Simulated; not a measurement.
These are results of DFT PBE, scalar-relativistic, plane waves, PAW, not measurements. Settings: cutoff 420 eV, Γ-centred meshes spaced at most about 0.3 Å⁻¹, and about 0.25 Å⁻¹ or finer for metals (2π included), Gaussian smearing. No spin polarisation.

These are static total energies at zero pressure.

Question: Order these relaxed structures of ZrGa2SiTe2 by energy, lowest first, with the energy over the lowest of them.
A.

```cif
data_structure
_symmetry_space_group_name_H-M 'Pmm2'
_symmetry_Int_Tables_number 25
_cell_length_a 3.9458
_cell_length_b 4.0915
_cell_length_c 8.9654
_cell_angle_alpha 90.000
_cell_angle_beta 90.000
_cell_angle_gamma 90.000
_cell_volume 144.74
loop_
_atom_site_label
_atom_site_type_symbol
_atom_site_symmetry_multiplicity
_atom_site_Wyckoff_symbol
_atom_site_fract_x
_atom_site_fract_y
_atom_site_fract_z
_atom_site_occupancy
Zr1 Zr 1 d 0.50000 0.50000 0.84166 1
Ga1 Ga 1 d 0.50000 0.50000 0.17477 1
Ga2 Ga 1 c 0.50000 0.00000 0.59761 1
Si1 Si 1 c 0.50000 0.00000 0.32387 1
Te1 Te 1 a 0.00000 0.00000 0.96904 1
Te2 Te 1 b 0.00000 0.50000 0.59305 1
```

B.

```cif
data_structure
_symmetry_space_group_name_H-M 'P-3m1'
_symmetry_Int_Tables_number 164
_cell_length_a 4.0100
_cell_length_b 4.0100
_cell_length_c 11.4687
_cell_angle_alpha 90.000
_cell_angle_beta 90.000
_cell_angle_gamma 120.000
_cell_volume 159.71
loop_
_atom_site_label
_atom_site_type_symbol
_atom_site_symmetry_multiplicity
_atom_site_Wyckoff_symbol
_atom_site_fract_x
_atom_site_fract_y
_atom_site_fract_z
_atom_site_occupancy
Zr1 Zr 1 a 0.00000 0.00000 0.00000 1
Ga1 Ga 2 d 0.66667 0.33333 0.59637 1
Si1 Si 1 b 0.00000 0.00000 0.50000 1
Te1 Te 2 d 0.66667 0.33333 0.84520 1
```

C.

```cif
data_structure
_symmetry_space_group_name_H-M 'P-4m2'
_symmetry_Int_Tables_number 115
_cell_length_a 3.8143
_cell_length_b 3.8143
_cell_length_c 10.0053
_cell_angle_alpha 90.000
_cell_angle_beta 90.000
_cell_angle_gamma 90.000
_cell_volume 145.57
loop_
_atom_site_label
_atom_site_type_symbol
_atom_site_symmetry_multiplicity
_atom_site_Wyckoff_symbol
_atom_site_fract_x
_atom_site_fract_y
_atom_site_fract_z
_atom_site_occupancy
Zr1 Zr 1 a 0.00000 0.00000 0.00000 1
Ga1 Ga 2 g 0.50000 0.00000 0.58166 1
Si1 Si 1 b 0.50000 0.50000 0.00000 1
Te1 Te 2 g 0.50000 0.00000 0.23563 1
```

Answer: B (0 meV/atom), C (109 meV/atom), A (144 meV/atom). Forms: B P-3m1; C P-4m2; A Pmm2. Counting Si or Te atoms around Ga and Zr (for each partner element, those within 1.25 times its shortest distance or 1.15 times the sum of covalent radii, where it is the nearest in units of that sum or under 1.3; the shortest distance is added where it is long for a bond; a slash parts the counts of unlike sites): B has Zr 6, Ga 4; C has Zr 8, Ga 5 from 3.3 Å; A has Zr 6, Ga 2/5. All come from invented guesses.

Spin–orbit coupling, which can matter for Te, is left out. Cells relaxed within their symmetry can be saddle points. Some types were kept out of the candidates beforehand, so the set may lack a known form.
